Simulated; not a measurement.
Input and command of a calculation (plane waves; scalar-relativistic PAW potentials unless the input names others):

```yaml
crystal:
  lattice:
    - [3.1713533344, 0.0, 0.0]
    - [-1.5856766672, 2.746472552, 0.0]
    - [0.0, 0.0, 32.0]
  atoms:
    - { symbol: Mo, position: [0.0, 0.0, 0.5] }
    - { symbol: Se, position: [0.3333333333, 0.6666666667, 0.5550824303] }
    - { symbol: Se, position: [0.6666666667, 0.3333333333, 0.4449175697] }
  periodic: [true, true, false]
basis:
  ecutwfc: 420
kpoints:
  mp_grid: { grid: [18, 18, 1] }
hamiltonian:
  xc: pbe
  dispersion: d3bj
scf:
  occupations: { method: gaussian, width: 0.1 }
  max_iter: 2.5
output:
  forces: true
  eigenvalues: true
  stress: true
```

```bash
dft run input.yaml --threads 2 --pin off --max-ram 5120MiB --backend cpu --events-out ev --progress --plain --runs-dir out
```

**Question.** What will the program do with this input?

**Answer.** The program refuses it, because of a value of the wrong type (scf.max_iter: not typed → 2.5). Without that key it is accepted.

Abridged log:
```
Error: YAML parse error: error: line 20 column 13: invalid u64
  --> <input>:20:13
   |
18 | scf:
19 |   occupations: { method: gaussian, width: 0.1 }
20 |   max_iter: 2.5
   |             ^ invalid u64
21 | output:
22 |   forces: true
   |
```